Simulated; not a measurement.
# Be3TeSe2: the cost of one run

Program: an electronic-structure code. Level of theory: DFT PBE, scalar-relativistic, plane waves, PAW. These are calculated values, not measurements.

1 further run of the same task is left out (set aside as unsound or not needed).

**1. Starting point**

Symmetry: P-3m1, No. 164, trigonal system. Conventional cell: a = 6.168 Å, b = 6.168 Å, c = 3.850 Å, α = 90.00°, β = 90.00°, γ = 120.00°. Be (site symmetry 2/m) has 2 Se at 2.10 Å as nearest neighbours. Around Te (site symmetry -3m) lie 12 Be at 3.64 Å and 6 Se at 3.65 Å. Se (site symmetry 3m) has 3 Be at 2.10 Å as nearest neighbours.

Structure file:

```xyz
6
Lattice="6.1684 0.0000 0.0000 -3.0842 5.3420 0.0000 0.0000 0.0000 3.8499" Properties=species:S:1:pos:R:3 pbc="T T T"
Be   -1.5421    2.6710    0.0000
Be    3.0842    0.0000    0.0000
Be    1.5421    2.6710    0.0000
Te    0.0000    0.0000    1.9250
Se    0.0000    3.5613    2.7343
Se    3.0842    1.7807    1.1156
```

It is the end of an earlier relaxation with the same method, from a database cell with other species swapped in; it is a trial structure. At a tolerance of 0.05 Å it has space group P-3m1 (No. 164); it has 21.14 Å³/atom, an uncorrected energy of +0.17 eV/atom over the elements.

**2. Static run: bands, density of states and charges**

Input file input.yaml:

```yaml
crystal:
  lattice:
    - [6.1684256003, 0.0, 0.0]
    - [-3.0842128001, 5.3420132712, 0.0]
    - [0.0, 0.0, 3.8499329161]
  atoms:
    - { symbol: Be, position: [0.0, 0.5, 0.0] }
    - { symbol: Be, position: [0.5, 0.0, 0.0] }
    - { symbol: Be, position: [0.5, 0.5, 0.0] }
    - { symbol: Te, position: [0.0, 0.0, 0.5] }
    - { symbol: Se, position: [0.3333333333, 0.6666666667, 0.7102163973] }
    - { symbol: Se, position: [0.6666666667, 0.3333333333, 0.2897836027] }
basis:
  ecutwfc: 420
kpoints:
  mp_grid: { grid: [6, 6, 10] }
  band_path:
    path:
      - [[0.0, 0.0, 0.0], [0.5, 0.0, 0.0], [0.33333333, 0.33333333, 0.0], [0.0, 0.0, 0.0], [0.0, 0.0, 0.5], [0.5, 0.0, 0.5], [0.33333333, 0.33333333, 0.5], [0.0, 0.0, 0.5]]
      - [[0.5, 0.0, 0.5], [0.5, 0.0, 0.0]]
      - [[0.33333333, 0.33333333, 0.5], [0.33333333, 0.33333333, 0.0]]
    npoints: 14
hamiltonian:
  xc: pbe
scf:
  occupations: { method: gaussian, width: 0.1 }
  n_extra_bands: 15
output:
  forces: true
  stress: true
  eigenvalues: true
  populations: true
  dos: { projected: true, de: 0.02, nscf_kmesh: { grid: [8, 8, 12] } }
  bader: true
  write_density: true
  write_potential: true
  elf: true
  volumetric_format: npy
```

Launch:

```
> dft run input.yaml --threads 1 --pin off --max-ram 2560MiB --backend cpu --events-out ev --progress --plain --runs-dir out
```

**Question.** How long does this run take on 1 thread of Intel Xeon at 2.70GHz, shared host, and how much memory does it need?

About 2.4 min, with a peak of 0.69 GiB.
